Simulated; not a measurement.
This trial cell of Hf4N was written down by chemical analogy (Cmce, No. 64). Its size is a guess.

```
Hf N
1.0
     3.14000   -5.43500    0.00000
     3.14000    5.43500    0.00000
     0.00000    0.00000    4.95000
Hf N
8 2
Direct
  0.83333 0.16667 0.75000
  0.16667 0.83333 0.25000
  0.33333 0.66667 0.75000
  0.66667 0.33333 0.25000
  0.66667 0.83333 0.25000
  0.16667 0.33333 0.25000
  0.83333 0.66667 0.75000
  0.33333 0.16667 0.75000
  0.00000 0.00000 0.00000
  0.50000 0.50000 0.50000
```

All numbers below come from DFT PBE, scalar-relativistic, plane waves, PAW. Cutoff 420 eV, Gaussian smearing, Γ-centred meshes. Cell and atoms relax first on a coarse mesh, the cell is then made exact in the group found at 0.06 to 0.08 Å, and last on a converged mesh; the steps can't lower the symmetry of their start. No spin polarisation.

A guess keeps its type if space group and coordination stay and the shape of the cell changes little (axis ratios within about 15 %, angles within 6°); the volume may change.

Task: Does this structure survive the relaxation?

Result: It keeps its type. The symmetry stays Cmce (No. 64). The volume per atom grows by 10.5 %, from 16.9 to 18.7 Å³. The shortest distance goes from 2.19 Å (Hf–N) to 2.23 Å (Hf–N). Counting neighbours within 15 % of an atom's shortest distance, the start has Hf 1/2, N 6 and the end Hf 1/2, N 6.

Energies over the elements count from the elements' standard structures at the same level (N₂ as a molecule), with no fitted energy shifts.

Task: At what energy does it end?

Result: −0.74 eV/atom. Whether it is stable depends on the other phases of the system, which aren't compared here.

The last run used a 6×6×6 mesh for its 10-atom cell and Gaussian smearing of 0.10 eV. Spin–orbit coupling, which can matter for Hf, is left out. A later test with randomly moved atoms came back to the same energy, though modes that don't fit the test's cell weren't probed.

In counts of neighbours, a slash parts the counts of unlike sites.

Cost: of two of the runs behind this (PBE cell relaxation; inputs of 10 atoms), the shorter took 25 s of wall time and the longer 2.1 min, on one thread of AMD EPYC 9R45 (Zen 5). Launch command: `dft run input.yaml --threads 1 --pin off --max-ram 2560MiB --backend cpu --events-out ev --progress --plain --runs-dir out`. The hosts were shared, so the times are rough. The program was a development build.
